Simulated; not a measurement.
## Stability test of a Ni3Os cell

Level of theory: DFT PBE, scalar-relativistic, plane waves, PAW. Plane waves to 420 eV, a k mesh through Γ of 14×14×14 on the computed 4-atom cell and Gaussian smearing (0.10 eV); no spin polarisation.

The cell below (4 atoms, Pm-3m (No. 221)) is relaxed within its symmetry. It is a trial structure, and others of Ni3Os can lie lower.

```yaml
crystal:
  lattice:
    - [3.60855, 0.00000, 0.00000]
    - [0.00000, 3.60855, 0.00000]
    - [0.00000, 0.00000, 3.60855]
  atoms:
    - { symbol: Ni, position: [0.00000, 0.50000, 0.50000] }
    - { symbol: Ni, position: [0.50000, 0.00000, 0.50000] }
    - { symbol: Ni, position: [0.50000, 0.50000, 0.00000] }
    - { symbol: Os, position: [0.00000, 0.00000, 0.00000] }
```

For the test a repeat of it with 8 atoms was strained at random by about 1.5 %, the atoms were moved at random (σ = 0.10 Å), and all was relaxed without symmetry on a coarse k mesh with 0.1 eV smearing.

The k mesh leaves about 4 meV/atom of noise in metals. Spin–orbit coupling is left out.

Q: What happens?

A: It returns to Pm-3m (No. 221), within 1 meV/atom of the start's energy. So it is a local minimum, stable against the distortions that fit this cell and this draw; softer or longer ones aren't excluded.

Cost: 3 runs of about 8.5 core-minutes in all, on Intel Xeon Platinum 8259CL (Skylake/Cascade Lake) (shared hosts).